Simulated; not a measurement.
Computed with DFT PBE, scalar-relativistic, plane waves, PAW. Settings: cutoff 420 eV, Γ-centred meshes spaced at most about 0.3 Å⁻¹, and about 0.25 Å⁻¹ or finer for metals (2π included), Gaussian smearing. No spin polarisation.

Temperature and zero-point effects are left out.

Two relaxed structures of CdIrS3:

A.

```
CELL_PARAMETERS angstrom
2.59394 1.49761 4.60792
-2.59394 1.49761 4.60792
0.00000 -2.99523 4.60792
ATOMIC_POSITIONS crystal
Cd 0.50000 0.50000 0.50000
Ir 0.00000 0.00000 0.00000
S 0.50000 0.50000 0.00000
S 0.00000 0.50000 0.50000
S 0.50000 0.00000 0.50000
```

B.

```
CELL_PARAMETERS angstrom
4.70228 0.00000 0.00000
0.00000 4.70228 0.00000
0.00000 0.00000 4.70228
ATOMIC_POSITIONS crystal
Cd 0.00000 0.00000 0.00000
Ir 0.50000 0.50000 0.50000
S 0.50000 0.50000 0.00000
S 0.00000 0.50000 0.50000
S 0.50000 0.00000 0.50000
```

Task: Which is lower in energy, and by how much?

Result: B is lower, by 0.36 eV/atom. A has space group R-3m (No. 166), 21.5 Å³/atom and no gap on its mesh; B has the cubic perovskite type, space group Pm-3m (No. 221), 20.8 Å³/atom and no gap. Counting S atoms around Cd and Ir (those within 1.25 times the shortest such distance or 1.15 times the sum of covalent radii, 1.27 where that leaves under three; the shortest distance is added where it exceeds 1.18 times the sum of covalent radii), A has Cd 6, Ir 6 and B has Cd 12 from 3.3 Å, Ir 6. The denser one is the lower, and pressure would at first widen the difference. Even the lower one lies +0.38 eV/atom against the reference forms of the elements (uncorrected), so neither is stable at this level. In A, Cd has 6 S at 2.75 Å; around Ir lie 6 S at 2.59 Å; around S lie 4 S at 2.59 Å, 2 Ir at 2.59 Å and 2 Cd at 2.75 Å. In B, around Cd lie 12 S at 3.33 Å; Ir has 6 S at 2.35 Å; S has 2 Ir at 2.35 Å, 4 Cd at 3.33 Å and 8 S at 3.33 Å. Both come from invented guesses.

Spin–orbit coupling, which can matter for Ir, is left out. In R-3m, Pm-3m an odd number of electrons in the primitive cell allows no gap without spin; a larger cell or a magnetic state could open one. Cells relaxed within their symmetry can be saddle points.
